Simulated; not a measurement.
The calculation used DFT PBE, scalar-relativistic, plane waves, PAW. All cells share a 420 eV cutoff and Γ-centred k meshes spaced about 0.3 Å⁻¹ or finer (0.25 for metals, 2π included). No spin polarisation.

Structures of Ga₂SeS₃, relaxed with PBE:

A.

```
Ga Se S
1.0
    -1.84069    1.84069    8.43343
     1.84069   -1.84069    8.43343
     1.84069    1.84069   -8.43343
Ga Se S
2 1 3
Direct
  0.82696 0.82696 0.00000
  0.17304 0.17304 0.00000
  0.50000 0.50000 0.00000
  0.67814 0.67814 0.00000
  0.00000 0.00000 0.00000
  0.32186 0.32186 0.00000
```

B.

```
Ga Se S
1.0
     3.52990    0.00000    0.00000
    -1.76495    3.05698    0.00000
     0.00000    0.00000   14.37853
Ga Se S
2 1 3
Direct
  0.66667 0.33333 0.40382
  0.33333 0.66667 0.14046
  0.33333 0.66667 0.75434
  0.00000 0.00000 0.47980
  0.66667 0.33333 0.24902
  0.00000 0.00000 0.05757
```

C.

```
Ga Se S
1.0
     3.56871    0.00000    0.00000
    -1.78436    3.09060    0.00000
     0.00000    0.00000   14.77031
Ga Se S
2 1 3
Direct
  0.33333 0.66667 0.11695
  0.33333 0.66667 0.28411
  0.00000 0.00000 0.63348
  0.00000 0.00000 0.77182
  0.66667 0.33333 0.04196
  0.66667 0.33333 0.35968
```

With PBE the energies per atom relative to A are: B −66 meV, C −201 meV.

Task: What do the differences become with r2SCAN (500 eV) at these PBE geometries?

Result: The order stays C < B < A.

```
cell   group  coarse PBE screen (meV/atom, to 10)  PBE, fine mesh (meV/atom)  r2SCAN at the PBE cell (meV/atom)  r2SCAN pressure (GPa)  gap PBE (eV)  gap r2SCAN (eV)
   A  I4/mmm                                    0                          0                                  0                   -2.1          0.00             0.00
   B    P3m1                                  -30                        -66                               -127                   -1.8          0.00             0.00
   C    P3m1                                 -150                       -201                               -254                   -1.7          0.00             0.00
```

Energies count from A, gaps are read on the mesh, and pressure is positive in compression.

Weakly bound directions are ill-defined at this level, which has no dispersion term (P3m1 at 25.9 Å³/atom, P3m1 at 27.2 Å³/atom), and this can change margins and order among such cells. With atoms moved at random, C (by 46 meV/atom) fell into a lower structure. A and B had no clear such test and can be saddle points.

Wall times, where recorded: r2SCAN single point (3 runs, 6 atoms), 66 s to 2.3 min each on one thread; PBE cell relaxation (3 runs, 6 atoms), 66 s to 5.9 min each on one thread; PBE phonon run, 12 min on 3 threads. They ran on Intel Xeon Platinum 8259CL (Skylake/Cascade Lake). Launch command of the longest: `dft run input.yaml --threads 3 --pin off --max-ram 7680MiB --backend cpu --events-out ev --progress --plain --runs-dir out`. This isn't a like-for-like benchmark. The hosts were shared, so the times are rough. The program was a development build.
